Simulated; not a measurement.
**CaCN₂, a known structure type with other elements, at an estimated volume**

```xyz
4
Lattice="1.9150 3.3169 0.0000 -1.9150 3.3169 0.0000 -1.9150 1.1056 4.8288" Properties=species:S:1:pos:R:3 pbc="T T T"
Ca   -0.0002    2.2113    2.4149
N    -1.9150    3.3169    1.1879
N     0.0000    4.4225    3.6409
C     0.0000    0.0000    0.0000
```

The numbers come from plane-wave PAW DFT: PBE, no spin polarisation, 420 eV, 8×8×8 Γ-centred k points, fermi-dirac occupations (width 0.1 eV). Nothing was relaxed.

What is the formation energy?

-0.81 eV an atom against the elements' usual phases (free molecules for gases, crystals otherwise, with no correction for O₂ or N₂), so it is bound against them; other compounds may still compete. Relaxing would lower it.

What is the band gap?

The gap is 3.33 eV, indirect (the least direct gap found is 4.20 eV).

Where is the largest force?

The largest is on N3 (and as large on other atoms): 4.78 eV/Å, components (0.00, 0.00, -4.78). It makes 180° with the line to a nearest neighbour, C4 at 1.19 Å, pointing away from it.

Is the cell too large or too small?

The pressure is 7.2 GPa (compression positive), so with the atoms held at these fractions the cell would first expand; the forces are large, so a full relaxation may end otherwise. The principal stresses -3.7, -3.7, 29.0 GPa differ, so its shape would change too.

Origin: a known structure type with other elements, at an estimated volume, so it need not be a known compound. Caveats: atoms or cell far from equilibrium.

Run time: the run behind this (4 atoms in its input) needed 36 s of wall time on one thread (processor not recorded). The program was a development build.
